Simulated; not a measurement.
The cell is Ga2AsP as one 4-atom ordering (P-4m2) on the zincblende lattice; cell and atoms were relaxed with r2SCAN. Space group P-4m2 (No. 115), tetragonal; conventional cell a = 3.931 Å, c = 5.553 Å, 21.46 Å³ an atom. P has 4 Ga at 2.38 Å; Ga has 2 P at 2.38 Å and 2 As at 2.43 Å; As has 4 Ga at 2.43 Å.

```cif
data_structure
_symmetry_space_group_name_H-M 'P-4m2'
_symmetry_Int_Tables_number 115
_cell_length_a 3.9313
_cell_length_b 3.9313
_cell_length_c 5.5532
_cell_angle_alpha 90.000
_cell_angle_beta 90.000
_cell_angle_gamma 90.000
_cell_volume 85.83
loop_
_atom_site_label
_atom_site_type_symbol
_atom_site_symmetry_multiplicity
_atom_site_Wyckoff_symbol
_atom_site_fract_x
_atom_site_fract_y
_atom_site_fract_z
_atom_site_occupancy
P1 P 1 a 0.00000 0.00000 0.00000 1
Ga1 Ga 2 g 0.00000 0.50000 0.75853 1
As1 As 1 c 0.50000 0.50000 0.50000 1
```

3 runs of a PAW code on this cell differ in the functional (and in the settings that go with it). Levels are in eV from each run's valence top; v1 is the last filled band, c1 the first empty one.

Run A, mean stress +0.7 GPa (compression positive):

| point | v4 | v3 | v2 | v1 | c1 | c2 |
| --- | --- | --- | --- | --- | --- | --- |
| Γ | -2.98 | -0.01 | 0.00 | 0.00 | 1.97 | 2.24 |
| X | -3.66 | -3.63 | -1.65 | -1.03 | 3.53 | 4.03 |
| M | -3.07 | -2.91 | -2.91 | -2.78 | 1.91 | 2.41 |

Run B, mean stress 0.0 GPa (compression positive):

| point | v4 | v3 | v2 | v1 | c1 | c2 |
| --- | --- | --- | --- | --- | --- | --- |
| Γ | -2.84 | -0.03 | 0.00 | 0.00 | 1.57 | 1.86 |
| X | -3.51 | -3.46 | -1.57 | -1.01 | 3.01 | 3.54 |
| M | -2.92 | -2.80 | -2.80 | -2.68 | 1.56 | 2.01 |

Run C, mean stress +2.6 GPa (compression positive):

| point | v4 | v3 | v2 | v1 | c1 | c2 |
| --- | --- | --- | --- | --- | --- | --- |
| Γ | -2.73 | -0.03 | 0.00 | 0.00 | 1.08 | 1.56 |
| X | -3.40 | -3.36 | -1.52 | -0.96 | 2.67 | 3.17 |
| M | -2.81 | -2.69 | -2.69 | -2.57 | 1.30 | 1.72 |

Task: Match the runs to PBE, r2SCAN, HSE06.

Result: A is HSE06, B is r2SCAN, C is PBE. In order of the gap: PBE 1.08, r2SCAN 1.56, HSE06 1.91 eV. The stress vanishes for r2SCAN, which relaxed the cell.

Simulation only: spin-unpolarised, and no claim that this is the phase found in nature.

The runs are scalar-relativistic, without spin-orbit coupling.

The program warns that its thresholds are loose for a hybrid's stress.

The meshes of the hybrids are coarse, so their gaps aren't converged to the digits shown.

Wall times with 4 atoms in the input: PBE band structure, 21 s; r2SCAN single point, 27 s; PBE relaxation, 44 s; r2SCAN relaxation, 84 s; HSE06 single point, 2.6 min. They ran on 2 threads of Arm Neoverse N1. Launch command: `dft run input.yaml --threads 2 --pin off --max-ram 2211MiB --backend cpu --events-out ev --progress --plain --runs-dir out`. This isn't a like-for-like benchmark. The hosts were shared with other jobs. The program was a development build.
